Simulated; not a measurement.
ZnHgO₂, ordered on the zincblende lattice (R3m) with 4 atoms a cell, relaxed with r2SCAN, was run under altered settings. All numbers are computed, without spin polarisation but where a row says otherwise.

```yaml
crystal:
  lattice:
    - [1.66485, 0.96120, 5.92970]
    - [-1.66485, 0.96120, 5.92970]
    - [0.00000, -1.92241, 5.92970]
  atoms:
    - { symbol: Zn, position: [0.99887, 0.99887, 0.99887] }
    - { symbol: Hg, position: [0.49148, 0.49148, 0.49148] }
    - { symbol: O, position: [0.36782, 0.36782, 0.36782] }
    - { symbol: O, position: [0.89183, 0.89183, 0.89183] }
```

The base run's other keys:
```yaml
kpoints:
  mp_grid: { grid: [4, 4, 4] }
hamiltonian:
  xc: hse06
scf:
  occupations: { method: fermi_dirac, width: 0.02 }
  n_extra_bands: 5
```

It takes 25 iterations with 1123 plane waves at 420 eV and 13 k points, and leaves a mean stress of +0.29 GPa. The gap over this mesh is 0.446 eV.

Outcomes, with energy and stress as changes against the base:
```tsv
setting	outcome	ΔF (meV/atom)	Δ mean stress (GPa)	gap on the mesh (eV)	iterations
scf.exx.max_outer_iter: 1	refused	–	–	–	–
PBE hybrid, exx coeff 0.05, omega 0.5 1/Å	converged, warned	–	+4.0	none	22
scf.occupations: methfessel_paxton 1.5	converged, warned	+41	-0.5	–	34
basis.ecutwfc: 40	not converged	–	–	–	26
```
A dash marks a value that wasn't obtained or can't be compared. Stress is positive in compression.

- scf.exx.max_outer_iter: 1. It is rejected at once. Error: invalid value for `scf.exx.max_outer_iter`: an exchange loop that starts behind the semilocal warm-up accepts no state before cycle 2, and this deck runs one: type 2 or more, or drop the key
- PBE hybrid, exx coeff 0.05, omega 0.5 1/Å. That is 5 % exact exchange, screened with ω = 0.5 1/Å, against HSE06's 25 % screened at 0.208 1/Å. The mean stress moves by +4.0 GPa and the gap on the mesh by -0.446 eV (no gap is left). Totals of different functionals aren't comparable. Warned: filled band counts differ across k points.
- scf.occupations: methfessel_paxton 1.5. The free energy moves by +41 meV an atom, the mean stress by -0.5 GPa and the gap on the mesh by +0.024 eV (to 0.470). The term −TS is +98 meV an atom, of a sign that arises since this scheme's broadening is partly negative. A width of 1.5 eV moves electrons across a gap of 0.45 eV: this is no longer the ground state. Warned: filled band counts differ across k points.
- basis.ecutwfc: 40. The loop closes, but the program refuses the state that it reached. Error: refused after 2 iterations: one_centre_occupation = 2.97e0 (threshold 2.00e0); read on the Zn atom at site 0 (counted from 0), in its partial waves of l = 0. The loop had accepted its state. The figure is how many electrons the atom's PAW partial-wave expansion lays in one spin orbital inside its sphere. […]

Spin-orbit coupling is left out; in compounds of Pb, Bi, Tl or Hg it can lower a gap by up to about 1 eV, split its edges or invert the bands.

The stress of a hybrid is loosely converged in these runs.

The meshes of the hybrids are coarse, so their gaps aren't converged to the digits shown.

Cost: 4 of the runs behind this (inputs of 4 atoms; 1 unconverged or failed) lasted 1.8 to 15 s of wall time each, on 4 threads (processor not recorded). For example: HSE06 single point, 15 s. Launch command: `dft run input.yaml --threads 4 --pin off --max-ram 3686MiB --backend cpu --events-out ev --progress --plain --runs-dir out`. The program was a development build.
